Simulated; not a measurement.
Formation energy of AuCu3-type YPt3

Method: PBE, scalar-relativistic; no spin polarisation; PAW, 420 eV, Γ-centred 8×8×8 mesh, 0.05 eV Gaussian smearing. The datasets are the program's generated set soft_2.

The start was a prototype's sites filled with these elements; the Crystallography Open Database holds the compound in this structure.

It takes space group Pm-3m (No. 221, cubic). The conventional cell has a = 4.124 Å, b = 4.124 Å, c = 4.124 Å, α = 90.00°, β = 90.00°, γ = 90.00°. Y (site symmetry m-3m) has 12 Pt at 2.92 Å as nearest neighbours. Around Pt (site symmetry 4/mmm) lie 4 Y at 2.92 Å and 8 Pt at 2.92 Å. (Shells end 15 % past the nearest neighbour.)

The elements were computed in their standard states with the same datasets, cutoff and functional. Absolute energies hang on the potentials; compare differences alone.

Energy of the relaxed cell (4 atoms, smearing extrapolated to zero): -41421.651 eV. Elements, in eV/atom: Y -3848.670, Pt -12523.011.

Task: What is the formation energy?

Result: [-41421.651 − (1 × -3848.670 + 3 × -12523.011)] / 4 = -0.99 eV/atom, or -95 kJ per mole of atoms.

The value is for 0 K, without zero-point energy. A negative value shows stability against the elements alone, not against other compounds or structures.

The calculation's cell holds 65 valence electrons, an odd number. Without magnetic order each band takes two, so one stays part-filled and the crystal must be a metal. (Only strong correlation, outside this picture, could make a Mott insulator of it.)

For elements this heavy, spin–orbit coupling would shift levels and gaps; it isn't included here. The relaxed cell is 4 % larger in volume than the cell of this structure in the Crystallography Open Database (16.84 Å³/atom, 1973).

Run time: the PBE single point behind this (4 atoms in its input) took 26 s of wall time on 2 threads of Intel Xeon at 2.7 GHz, with a peak memory of 0.5 GiB. The command was `dft run input.yaml --threads 2 --pin off --max-ram 2662MiB --backend cpu --events-out ev --progress --plain --runs-dir out`. The host was shared, and the program was a development build.
